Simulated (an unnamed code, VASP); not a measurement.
GaPH: VASP beside the unnamed code

```
Ga P H
1.0
     3.88110    0.00000    0.00000
    -1.94055    3.36113    0.00000
     0.00000    0.00000   17.39540
Ga P H
1 1 1
Cartesian
  0.0000 2.2408 4.3954
  1.9405 1.1204 4.0000
  0.9703 2.8009 7.3954
```

Alike in both runs: task single point; functional PBE; dispersion D3(BJ); k mesh 9 × 9 × 1; occupations gaussian, width 0.05 eV; collinear spin.

|  | VASP | unnamed code |
| --- | --- | --- |
| version | VASP 6.6.1 | unnamed code |
| potentials or method | VASP PAW PBE potentials, release 64 (Ga_d, P, H) | scalar-relativistic, plane waves, PAW |
| plane-wave cutoff (eV) | 520 | 420 |
| valence electrons in the cell | 19 | 19 |

The unnamed code gave:

```
gap on the k mesh at the Fermi level (eV)                     : 1.57
least direct gap on the mesh (eV)                             : 1.93
rms of the force components (eV/Å)                            : 0.036
net moment per atom (μB)                                      : 0.33
size of the moment on the site where the two differ most (μB) : 0.88
```

**Question.** Which values does VASP return?

**Answer.** gap on the k mesh at the Fermi level (eV): 1.58; least direct gap on the mesh (eV): 1.93; rms of the force components (eV/Å): 0.037; net moment per atom (μB): 0.33; size of the moment on the site where the two differ most (μB): 0.37.

Site moments also hang on the region over which each program counts them. Atom by atom the forces differ by 0.002 eV/Å (rms over components). The unnamed code warned: «stability_check_not_made».

How long it took:

- unnamed code: 19 s of wall time on 1 thread of an Intel Xeon Platinum 8275CL (Skylake/Cascade Lake), started by `dft run input.yaml --threads 1 --pin off --max-ram 3072MiB --backend cpu --events-out ev --progress --plain --runs-dir out`.

Each run was timed once on a host shared with other jobs, which can slow it. A time includes anything else that the run computed. The unnamed code was a development build.
